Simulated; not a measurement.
# What a trial cell of KH2 relaxes into

The calculation used DFT PBE, scalar-relativistic, plane waves, PAW. Cutoff 420 eV, Γ-centred k mesh, Gaussian smearing, no spin polarisation in the final step.

This is the end of a relaxation of cell and atoms.

```yaml
crystal:
  lattice:
    - [-2.52992, 2.52992, 1.71275]
    - [2.52992, -2.52992, 1.71275]
    - [2.52992, 2.52992, -1.71275]
  atoms:
    - { symbol: K, position: [0.00000, 0.00000, 0.00000] }
    - { symbol: H, position: [0.75000, 0.25000, 0.50000] }
    - { symbol: H, position: [0.25000, 0.75000, 0.50000] }
```

The zero of energy is the elements' standard structures at the same level (H₂ as a molecule); no fitted shifts are applied.

**Question.** What space group does it have?

**Answer.** I4/mmm (No. 139). Conventional cell: a = 5.060 Å, c = 3.426 Å. K is coordinated by 8 H at 2.67 Å; around H lie 2 H at 1.71 Å.

**Question.** How far does it lie from the elements in energy?

**Answer.** 0.34 eV/atom.

**Question.** Is it a metal?

**Answer.** Yes, bands cross the Fermi level on the 16×16×16 mesh.

The final run used a 16×16×16 mesh on its 3-atom cell and 0.10 eV smearing. For metals, differences of a few meV/atom aren't resolved. The cell came from a trial start, so KH2 may not exist in this structure.

Cost: 3 runs of about 1.3 core-minutes in all, on Arm Neoverse N1 (shared hosts).